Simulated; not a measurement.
input.yaml:

```yaml
crystal:
  lattice:
    - [0.0, 2.5180157555, 2.5180157555]
    - [2.5180157555, 0.0, 2.5180157555]
    - [5.036031511, 5.036031511, 0.0]
  atoms:
    - { symbol: Pa, position: [0.5296200175, 0.4811731043, 0.2577429861], spin: 0.96 }
    - { symbol: O, position: [-0.0044638117, -0.0176221427, 0.0023420984] }
    - { symbol: Pa, position: [0.5165492675, 0.5110585749, 0.7438017216], spin: 0.96 }
    - { symbol: O, position: [0.0055871977, -0.0223962136, 0.5048785492] }
basis:
  ecutwfc: 420
  ecutrho_ratio: 4
kpoints:
  mp_grid: { grid: [7, 7, 7] }
hamiltonian:
  xc: pbe
  hubbard: { sites: [{ species: Pa, l: f, u_eff: 3.0 }] }
scf:
  occupations: { method: gaussian, width: 0.05 }
  lower_state_search: "off"
output:
  forces: true
  stress: true
  eigenvalues: true
  populations: true
magnetization:
  spin_polarized: true
relax:
  f_tol: 0.02
  max_steps: 80
  cell: { stress_tol: 0.2, fix: [volume] }
checkpoint:
  read: start.run
```

Launched as:
```sh
dft run input.yaml --threads 2 --pin off --max-ram 2662MiB --backend cpu --events-out ev --progress --plain --runs-dir out
```

The folder start.run holds the converged state of an earlier run on the same cell; the run starts from that state's density and uses only the symmetry operations that the state has.

The compound is reported in the structure type of the start.

Problem. What will the run give?

Solution. Energy lowered by 36.3 meV/atom, pressure 0.5 GPa, gap on the mesh zero (metallic), site spin moments Pa 0.81 μB (PBE+U, scalar-relativistic).

Output, machine lines left out:

```
O: projections on atomic orbitals take those of the free atom [He] 2s2 2p4, of charge +0.00 (hamiltonian.pseudopotentials.projection_atoms); the dataset's partial waves leave at most 1.9e-8 of an orbital's norm unspanned inside its sphere
band count auto-derived: 37 (N_el = 38.0; filled up to band 19; 24 by the electrons, moments and atoms)
Pseudopotentials: kind: paw
Pseudopotential: Pa, paw, valence charge 13, recommended cutoff 420 eV (normal), Pa.paw
Pseudopotential: O, paw, valence charge 6, recommended cutoff 420 eV (normal), O.paw
Crystal: 4 atoms, lattice volume = 63.861 Å³
Basis set: ecut = 420 eV, 1237 PW (Γ), exchange–correlation on 48×48×96 points (8 copies of the dense FFT grid, shifted against one another)
Bands: 37, of which v1, the nominal top of the filled ones, is band 19 counted from 1 (18 counted from 0)
Symmetry: 1 space group operations
Space group: P1 (ITA 1), of the structure as read, at distance tolerance 4.0e-5 Å
Magnetic group: BNS 1.1 (UNI 1), of the structure as read, at distance tolerance 4.0e-5 Å
k-points: 172 of 343 (time reversal used)
Initial density: read from a saved state, or passed on in memory by an earlier SCF of this step, an earlier step, the calling program or the single point that the run made first, carried with its atoms to this geometry
Starting moments: Σ|m| = 1.92 μB on 2 of 4 sites; this step starts from the density that it was given
Initial wavefunctions: pseudopotential atomic-orbital guess
Functional: x = pbe(κ = 0.804, μ = 0.21951), c = pbe(β = 0.06672)
iter 1 solved again at ethr=6.93e-4 eV; its pass at ethr=3.10e-3 eV (dr2=2.63e-1 eV) is discarded
```

```
SCF iter   1: F=—  HF=-28431.381608 eV  |F-HF|=—  |Δ(HF+E_count)|=         —  Δρ=1.35e-2 (↑1.35e-2 ↓8.90e-3)  dr2=2.64e-1  dr2_m=4.02e-2  M=2.131 μB ∫|m|=2.235 μB
SCF iter   2: F=—  HF=-28431.383010 eV  |F-HF|=—  |Δ(HF+E_count)|=   1.40e-3  Δρ=9.63e-3 (↑9.63e-3 ↓6.18e-3)  dr2=1.37e-1  dr2_m=2.07e-2  M=2.132 μB ∫|m|=2.237 μB
SCF iter   3: F=—  HF=-28431.384660 eV  |F-HF|=—  |Δ(HF+E_count)|=   1.65e-3  Δρ=1.98e-3 (↑1.98e-3 ↓1.87e-3)  dr2=1.68e-2  dr2_m=1.32e-4  M=2.126 μB ∫|m|=2.236 μB
SCF iter   4: F=—  HF=-28431.382303 eV  |F-HF|=—  |Δ(HF+E_count)|=   2.36e-3  Δρ=6.81e-4 (↑6.81e-4 ↓5.69e-4)  dr2=9.99e-4  dr2_m=7.86e-5  M=2.123 μB ∫|m|=2.234 μB
SCF iter   5: F=—  HF=-28431.382251 eV  |F-HF|=—  |Δ(HF+E_count)|=   5.15e-5  Δρ=1.51e-4 (↑1.51e-4 ↓1.17e-4)  dr2=4.21e-5  dr2_m=1.63e-6  M=2.119 μB ∫|m|=2.230 μB
SCF iter   6: F=—  HF=-28431.382259 eV  |F-HF|=—  |Δ(HF+E_count)|=   7.70e-6  Δρ=8.93e-5 (↑8.93e-5 ↓7.06e-5)  dr2=1.18e-5  dr2_m=5.26e-7  M=2.118 μB ∫|m|=2.230 μB
SCF iter   7: F=—  HF=-28431.382265 eV  |F-HF|=—  |Δ(HF+E_count)|=   6.19e-6  Δρ=7.23e-5 (↑7.23e-5 ↓5.73e-5)  dr2=7.30e-6  dr2_m=3.36e-7  M=2.118 μB ∫|m|=2.230 μB
SCF iter   8: F=—  HF=-28431.382271 eV  |F-HF|=—  |Δ(HF+E_count)|=   6.18e-6  Δρ=4.07e-5 (↑4.07e-5 ↓1.32e-5)  dr2=1.28e-6  dr2_m=2.39e-7  M=2.117 μB ∫|m|=2.229 μB
SCF iter   9: F=—  HF=-28431.382278 eV  |F-HF|=—  |Δ(HF+E_count)|=   6.89e-6  Δρ=3.08e-5 (↑3.08e-5 ↓6.38e-6)  dr2=4.03e-7  dr2_m=1.48e-7  M=2.117 μB ∫|m|=2.229 μB
SCF iter  10: F=—  HF=-28431.382289 eV  |F-HF|=—  |Δ(HF+E_count)|=   1.06e-5  Δρ=1.81e-5 (↑1.81e-5 ↓5.98e-6)  dr2=1.74e-7  dr2_m=4.66e-8  M=2.118 μB ∫|m|=2.229 μB
...
SCF 1 converged in 14 iterations: F = -28431.382296 eV  dr2 = 2.34e-8
SCF 2 converged in 16 iterations: F = -28431.161452 eV  dr2 = 1.60e-8
SCF 3 converged in 23 iterations: F = -28431.515484 eV  dr2 = 1.58e-10
SCF 4 converged in 9 iterations: F = -28431.527006 eV  dr2 = 2.85e-7
...
SCF iter   8: F=—  HF=-28431.527606 eV  |F-HF|=—  |Δ(HF+E_count)|=   7.47e-9  Δρ=1.62e-6 (↑1.62e-6 ↓1.30e-6)  dr2=3.86e-9  dr2_m=1.60e-10  M=2.054 μB ∫|m|=2.192 μB
SCF iter   9: F=—  HF=-28431.527606 eV  |F-HF|=—  |Δ(HF+E_count)|=   2.58e-9  Δρ=8.36e-7 (↑8.36e-7 ↓5.25e-7)  dr2=7.10e-10  dr2_m=7.18e-11  M=2.054 μB ∫|m|=2.192 μB
SCF iter  10: F=-28431.527606 eV  HF=-28431.527606 eV  |F-HF|=7.28e-12  |Δ(HF+E_count)|=   1.64e-9  Δρ=2.96e-7 (↑2.96e-7 ↓1.80e-7)  dr2=1.11e-10  dr2_m=1.28e-11  M=2.054 μB ∫|m|=2.192 μB
SCF 5 converged in 10 iterations: F = -28431.527606 eV  dr2 = 1.11e-10
```

```
SCF converged after 10 iterations
Magnetization: 2.0535 μB (20.0268 up, 17.9732 down)
Absolute magnetization: 2.1621 μB (∫|ρ↑−ρ↓|, with the PAW one-centre terms)
Per-site moments (μB) at R_I (Å): [(0.81449, 1.01592), (-0.00909, 1.01592), (0.81457, 1.01602), (-0.00908, 1.01602)]
Free energy (F): -28431.527606 eV
E sigma→0 (E₀):  -28431.526885 eV
Entropy (-TS):   -0.001442 eV (-0.361 meV/atom)
Fermi energy:    19.043082 eV
--- Per-component energies (eV) ---
  E_band       = 159.320478
  E_kinetic    = 849.684802
  E_local      = -1123.083085  (includes V_loc(G=0)·N_el)
  E_nonlocal   = 485.528981
  E_hartree    = 386.265642
  E_xc         = -617.264538
  E_vxc        = -544.544819  (∫ρ·V_xc dr)
  E_hubbard    = 2.328530  (on-site DFT+U / exact-exchange correction)
  E_vhub       = -0.519581  (the Hubbard potential's part of the band-sum identity)
  E_paw        = -25242.332199  (= ΣΔE_a)
  E_vpaw       = -280.281868  (= ΣTr[D̂ρ^β])
  E_aug_tail   = 0.004864  (compensation charges beyond the density's cutoff)
  E_ewald      = -3172.659161
  E_smearing   = -0.001442  (= −TS)
--- Forces (eV/Å), atoms counted from 1 ---
  atom   1  Pa     0.01006102     0.00999334    -0.00732188
  atom   2  O     -0.01140077    -0.01335134     0.00765057
  atom   3  Pa     0.00801180     0.01748195    -0.00750461
  atom   4  O     -0.00667235    -0.01412445     0.00717519
--- Stress (GPa, compression-positive) ---
        0.500983       0.098881       0.094663
        0.098881       0.493681       0.065934
        0.094670       0.065937       0.372988
  P = ⅓ Tr σ = 0.4559 GPa (4.559 kbar)
--- Band table (eV; the first three rows and the last of 344) ---
  k-point 0 ↑: bands = ["-23.8388", "-23.6414", "-3.8190", "-1.4972", "0.2657", "0.3830", "0.4358", "0.4960", "0.5102", "1.9230", "10.9737", "11.9562", "11.9783", "13.2887", "13.2990", "13.4075", "17.5314", "17.5876", "18.4274", "18.6581", "18.8138", "19.1403", "19.2451", "19.6394", "19.7580", "20.0788", "20.9818", "21.0068", "21.1627", "21.1982", "21.3741", "21.4150", "21.4713", "21.6797", "21.7837", "21.7915", "22.2933"]
  k-point 1 ↑: bands = ["-23.8293", "-23.6513", "-3.7380", "-1.6962", "0.2775", "0.3880", "0.4885", "0.4978", "0.5932", "1.8809", "11.0597", "12.0151", "12.0321", "13.1215", "13.2175", "13.3028", "17.5445", "17.9073", "18.2249", "18.3859", "19.0924", "19.1129", "19.1715", "19.6540", "20.0408", "20.2449", "20.9643", "20.9795", "21.1537", "21.1939", "21.2781", "21.3668", "21.5611", "21.6118", "21.7402", "22.0038", "22.3014"]
  k-point 2 ↑: bands = ["-23.8024", "-23.6791", "-3.5010", "-2.1453", "0.3107", "0.4026", "0.4631", "0.4725", "0.9217", "1.7548", "11.3089", "12.1849", "12.1880", "12.6916", "13.0014", "13.0643", "17.5866", "17.9770", "18.0590", "18.5822", "18.7930", "19.3370", "19.5570", "19.9492", "20.2206", "20.6175", "20.8117", "20.9465", "21.1570", "21.1848", "21.2049", "21.2703", "21.5467", "21.6777", "21.7022", "22.0978", "22.2054"]
  k-point 171 ↓: bands = ["-23.0962", "-23.0530", "-3.4801", "-2.0856", "-1.1503", "0.1319", "0.4179", "0.5218", "0.6095", "1.8317", "11.4346", "12.2066", "12.3634", "13.3707", "13.6716", "14.2848", "16.3928", "19.5093", "19.7209", "20.5875", "20.6569", "20.7710", "20.8669", "21.0694", "21.3336", "21.3632", "21.4043", "21.4615", "21.6165", "21.9574", "21.9794", "22.3163", "22.4599", "22.7700", "23.5268", "24.3853", "25.3677"]
--- Relaxed structure (4 steps of the walk, 3 accepted, 1 SCFs on fresh bases) ---
  F+E_penalty+E_count = -28431.52760621 eV   max|allowed force component| = 1.748e-2 eV/Å   (the final SCF, on the basis selected at the relaxed cell)
  cell:  # Å, volume = 63.8609 Å³
    - [0.00186, 2.53644, 2.45532]
    - [2.53577, 0.00246, 2.45472]
    - [5.11353, 5.11368, -0.03709]
  atoms:
    - { symbol: Pa, position: [0.51200, 0.48817, 0.25195] }
    - { symbol: O, position: [0.01168, -0.01210, 0.00248] }
    - { symbol: Pa, position: [0.51176, 0.48836, 0.75193] }
    - { symbol: O, position: [0.01185, -0.01222, 0.50240] }
--- Löwdin populations: 4 sites ---
  site symbol       q [e]    m [muB]
     0     Pa     12.6034     1.0456
     1      O      6.3556    -0.0199
     2     Pa     12.6035     1.0456
     3      O      6.3556    -0.0199
```

Absolute energies hang on the potentials; compare differences alone.

With a Hubbard U or exact exchange the result depends on the state in which the open shell ends, and a lower one can't be excluded. Scalar-relativistic only: spin–orbit splittings of the heavy atoms' levels are missing. Site moments are of spin, integrated over atomic spheres. A U this large suits insulating oxides and halides; in metallic or weakly ionic compounds it tends to overlocalise the f shell and to swell the cell, often by several per cent. Moments, order and f weight that it makes in a metal aren't predictions. Only parallel moments were tried, so the real magnetic order may be another. The k-mesh is coarse, so small energy differences aren't converged.

The PBE+U fixed-volume relaxation behind this (4 atoms in its input) needed 5.5 min of wall time on 2 threads (processor not recorded). The program was a development build.
